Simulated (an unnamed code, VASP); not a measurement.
Al4O in VASP and in the unnamed code

The input INCAR:

```
  PREC = Accurate
  ENCUT = 600
  EDIFF = 1E-7
  ISMEAR = 0
  SIGMA = 0.1
  LREAL = F
  LASPH = T
  NELM = 80
  ALGO = Normal
  ISIF = 3
  LWAVE = F
  LCHARG = F
  GGA = PE
  IBRION = 2
  NSW = 100
  EDIFFG = -0.01
```

File KPOINTS:

```
regular mesh
0
Gamma
  10 10 6
```

File POSCAR:

```
Al4O
1.0
    3.7757087781      0.0000000000      0.0000000000
    0.0000000000      3.7757087781      0.0000000000
    0.0000000000      0.0000000000      5.9793949472
Al O
4 1
Direct
    0.5000000000      0.0000000000      0.2683670870
    0.0000000000      0.5000000000      0.7316329130
    0.5000000000      0.0000000000      0.7316329130
    0.0000000000      0.5000000000      0.2683670870
    0.0000000000      0.0000000000      0.0000000000
```

Input for the unnamed code:

```yaml
crystal:
  lattice:
    - [3.7757087781, 0.0, 0.0]
    - [0.0, 3.7757087781, 0.0]
    - [0.0, 0.0, 5.9793949472]
  atoms:
    - { symbol: Al, position: [0.5, 0.0, 0.268367087] }
    - { symbol: Al, position: [0.0, 0.5, 0.731632913] }
    - { symbol: Al, position: [0.5, 0.0, 0.731632913] }
    - { symbol: Al, position: [0.0, 0.5, 0.268367087] }
    - { symbol: O, position: [0.0, 0.0, 0.0] }
basis:
  ecutwfc: 420
kpoints:
  mp_grid: { grid: [10, 10, 6] }
hamiltonian:
  xc: pbe
scf:
  occupations: { method: gaussian, width: 0.1 }
output:
  forces: true
  stress: true
  eigenvalues: true
  write_density: true
  write_potential: true
  elf: true
  volumetric_format: npy
relax:
  adjacent_minimum: "off"
  f_tol: 0.01
  max_steps: 80
  cell: { stress_tol: 0.05 }
```

Change from the starting cell: ordered vacancies on the anion sites of antifluorite (P4/mmm, No. 123).

Alike in both runs: task relaxation of cell and atoms; functional PBE; k mesh 10 × 10 × 6; occupations gaussian, width 0.1 eV; no spin polarisation.

|  | VASP | unnamed code |
| --- | --- | --- |
| version | VASP 6.6.1 | unnamed code |
| potentials or method | VASP PAW PBE potentials, release 64 (Al, O) | scalar-relativistic, plane waves, PAW |
| plane-wave cutoff (eV) | 600 | 420 |
| valence electrons in the cell | 18 | 18 |

|  | VASP | unnamed code | unnamed code less VASP |
| --- | --- | --- | --- |
| gap on the k mesh at the Fermi level, each at its own relaxed structure (eV) | none | none | - |
| relaxed volume (Å³/atom) | 16.97 | 16.98 | +0.010 |
| relaxed cell length with the largest relative difference (Å) | 5.915 | 5.925 | +0.0098 |
| energy change over the relaxation (meV/atom) | -1 | -1 | 0.0 |

A gap of «none» marks a metal or a gap that the smearing closes.

Cost of the runs:

|  | VASP | unnamed code |
| --- | --- | --- |
| wall time | not given | 37 s |
| run on | 1 core | 1 thread |
| processor | AMD EPYC 9R45 (Zen 5) | Arm Neoverse V1 |
| launch command | `mpirun -np 1 vasp_std > vasp.out` | `dft run input.yaml --threads 1 --pin off --max-ram 2048MiB --backend cpu --events-out ev --progress --plain --runs-dir out` |

Each time is that of a single run on a host shared with other jobs, which can slow it. The unnamed code's time covers its whole relaxation, of 5 steps. The unnamed code was a development build. These times show the scale of the cost.
